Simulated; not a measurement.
## Mg2CdO3: from a guess to a relaxed structure

Method: DFT PBE, scalar-relativistic, plane waves, PAW. Cutoff 420 eV, Gaussian smearing, Γ-centred meshes. Cell and atoms relax first on a coarse mesh, the cell is then made exact in the group found at 0.06 to 0.08 Å, and last on a converged mesh; the steps can't lower the symmetry of their start. No spin polarisation.

The guess for Mg2CdO3 was proposed by analogy with related compounds (C2/c, No. 15). Its size is a guess.

Space group C2/c (No. 15). a = 5.749 Å, b = 9.564 Å, c = 5.749 Å, α = 90.00°, β = 112.70°, γ = 90.00°
```json
{"atom": "Mg", "site": "4e", "symmetry": "2", "x": "0.5000", "y": "0.9200", "z": "0.7500"}
{"atom": "Mg", "site": "4e", "symmetry": "2", "x": "0.5000", "y": "0.7550", "z": "0.2500"}
{"atom": "Cd", "site": "4e", "symmetry": "2", "x": "0.5000", "y": "0.5883", "z": "0.7500"}
{"atom": "O", "site": "8f", "symmetry": "1", "x": "0.2300", "y": "0.0770", "z": "0.5100"}
{"atom": "O", "site": "4c", "symmetry": "-1", "x": "0.2500", "y": "0.7500", "z": "0.5000"}
```

Formation energies are uncorrected and refer to the elements' standard structures at the same level (O₂ as a molecule).

Problem. Where does the relaxation end?

Solution. The symmetry stays C2/c (No. 15). The volume per atom shrinks by 9.0 %, from 12.2 to 11.1 Å³. The shortest distance goes from 2.22 Å (Mg–O) to 2.08 Å (Mg–O). Conventional cell: a = 5.481 Å, b = 9.464 Å, c = 5.434 Å, β = 109.7°. Around Mg on its first site lie 2 O at 2.08 Å and 4 O at 2.21–2.28 Å; around Mg on its second site lie 6 O at 2.11–2.23 Å, 7 Mg at 3.12–3.17 Å and 5 Cd at 3.12–3.18 Å; Cd is surrounded by 6 O at 2.26–2.39 Å, 2 Cd at 3.10 Å and 10 Mg at 3.12–3.18 Å; O on a site of symmetry 1 is surrounded by 4 Mg at 2.08–2.28 Å and 2 Cd at 2.31–2.39 Å; O on a site of symmetry -1 is surrounded by 4 Mg at 2.21–2.23 Å and 2 Cd at 2.26 Å.

```yaml
crystal:
  lattice:
    - [2.74057, -4.73181, 0.00000]
    - [2.74057, 4.73181, 0.00000]
    - [-1.82853, 0.00000, 5.11678]
  atoms:
    - { symbol: Mg, position: [0.58635, 0.41365, 0.75000] }
    - { symbol: Mg, position: [0.41365, 0.58635, 0.25000] }
    - { symbol: Mg, position: [0.74875, 0.25125, 0.25000] }
    - { symbol: Mg, position: [0.25125, 0.74875, 0.75000] }
    - { symbol: Cd, position: [0.92110, 0.07890, 0.75000] }
    - { symbol: Cd, position: [0.07890, 0.92110, 0.25000] }
    - { symbol: O, position: [0.18310, 0.37033, 0.49196] }
    - { symbol: O, position: [0.62967, 0.81690, 0.00804] }
    - { symbol: O, position: [0.81690, 0.62967, 0.50804] }
    - { symbol: O, position: [0.37033, 0.18310, 0.99196] }
    - { symbol: O, position: [0.50000, 0.00000, 0.50000] }
    - { symbol: O, position: [0.00000, 0.50000, 0.00000] }
```

Problem. Give its energy and gap.

Solution.

* Formation energy: −2.055 eV/atom
* Gap on the 6×6×6 mesh of the 12-atom cell: 1.48 eV

The last run used Gaussian smearing of 0.02 eV. Kohn–Sham gaps at this level usually fall short of measured ones. A structure relaxed within its symmetry needn't be a true minimum. Another cell of the same search, in Cmc2_1, lies 31 meV/atom lower, so this cell isn't the stable form at this level.

Run times: 3 of the runs behind this (PBE cell relaxation; inputs of 12 atoms) needed 23 s to 3.7 min of wall time each, on one thread of Arm Neoverse V2. Launch command: `dft run input.yaml --threads 1 --pin off --max-ram 2560MiB --backend cpu --events-out ev --progress --plain --runs-dir out`. The hosts were shared, so the times are rough. The program was a development build.
